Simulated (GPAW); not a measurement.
Crystal: GePd.

```
Ge Pd
1.0
     3.17167    0.00000    0.00000
     0.00000    3.17167    0.00000
     0.00000    0.00000    3.17167
Ge Pd
1 1
Cartesian
  0.0000 0.0000 0.0000
  1.5858 1.5858 1.5858
```

The cell was built by a generator and needn't be a form met in nature.

Base run:

| Item | Value |
| --- | --- |
| Program | GPAW 26.7.0 |
| Functional | PBE |
| Potentials or basis | GPAW PAW data sets (gpaw-data 1.2.1) |
| Cutoff | 600 eV |
| Basis | pw |
| k mesh | 8 × 8 × 8 |
| Occupations | fermi-dirac, width 0.05 eV |
| Spin | no spin polarisation |
| Hubbard terms | Pd d U = 4 eV |

Its results: band gap on the k mesh none (metal or under the smearing width); pressure -0.4 GPa.

Task: The run is repeated on the same cell with these changes: hubbard terms from Pd d U = 4 eV to none. What comes out?

Result: Band gap on the k mesh none (metal or under the smearing width); pressure 0.3 GPa.

Caveats: U without spin polarisation on a metal has little footing (some runs); the U is typed as a test and isn't derived for this compound (some runs).

Wall-clock times with 2 atoms in the input: PBE single point, 12 s; PBE+U single point, 12 s. They ran on one thread of Arm Neoverse V2. Each time covers all that its run computed. The hosts were shared, so the times are rough.
